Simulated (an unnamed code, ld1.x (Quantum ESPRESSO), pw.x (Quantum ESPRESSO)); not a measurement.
# zirconium (Zr): does the PAW potential hold in the solid?

| Quantity | Value |
| --- | --- |
| Element | Zr (Z = 40) |
| Generator | ld1.x (Quantum ESPRESSO) 7.5 |
| Type | PAW |
| Functional | PBE |
| Relativity | scalar-relativistic |
| Frozen core | [Ar] 3d10 |
| Valence charge | 12 |
| Reference configuration | 4s2 4p6 4d2 5s2 5p0 |
| Partial waves | 4s (bound): rcut 1.90, rcutus 2.00 bohr; 5s (bound): rcut 1.90, rcutus 2.00 bohr; 4p (bound): rcut 2.00, rcutus 2.40 bohr; 5p (bound, empty): rcut 2.00, rcutus 2.40 bohr; 4d (bound): rcut 1.90, rcutus 2.65 bohr; 4d channel at 0.15 Ry: rcut 1.90, rcutus 2.65 bohr |
| Local potential | all-electron potential smoothed inside 2.10 bohr (lloc = -1) |
| Core correction | Bessel-smoothed model core inside 0.95 bohr |
| Augmentation charge | PSQ, inside the norm-conserving radii |

Crystal test: fcc Zr in pw.x 7.5, no spin, 13³ k-points, Fermi–Dirac smearing 0.01 Ry, cutoffs 40/320 Ry. The lattice is a test structure that the element need not adopt, and mesh and smearing are coarse.

pw.x input:

```
&control
  calculation='scf', prefix='x', pseudo_dir='./', outdir='./tmp', tstress=.true., disk_io='none'
/
&system
  ibrav=0, nat=1, ntyp=1, ecutwfc=40, ecutrho=320, nbnd=14,
  occupations='smearing', smearing='fd', degauss=0.01
/
&electrons
  conv_thr=1e-09, mixing_beta=0.4, electron_maxstep=70
/
ATOMIC_SPECIES
Zr 1.0 Zr.UPF
CELL_PARAMETERS angstrom
  0.00000000 2.26464521 2.26464521
  2.26464521 0.00000000 2.26464521
  2.26464521 2.26464521 0.00000000
ATOMIC_POSITIONS crystal
Zr 0.0000 0.0000 0.0000
K_POINTS automatic
13 13 13 0 0 0
```

```bash
pw.x < Zr.scf.in > Zr.scf.out
```

Question: How does the run end?

Answer: Failed (cdiaghg: S matrix not positive definite). The atomic test gives a lowest overlap eigenvalue of -5.98 in the p channel. The ghost test of this file was not conclusive. Its overlap operator is not positive definite. Atomic configuration tests: 1 of 7 tests not solved or not reliable. The logarithmic derivative shows an extra or strongly shifted pseudo pole above the reference energy (p near 1.66 Ry). The log shows:

```
Message from routine setup:
     using ibrav=0 with symmetry is DISCOURAGED, use correct ibrav instead
     lattice parameter (alat)  =       6.0522  a.u.
     unit-cell volume          =     156.7571 (a.u.)^3
     number of electrons       =        12.00
     number of Kohn-Sham states=           14
     kinetic-energy cutoff     =      40.0000  Ry
     charge density cutoff     =     320.0000  Ry
     scf convergence threshold =      1.0E-09
     Exchange-correlation= SLA  PW   PBX  PBC
     number of k points=    84  Fermi-Dirac smearing, width (Ry)=  0.0100
     Error in routine cdiaghg (25):
     S matrix not positive definite
```
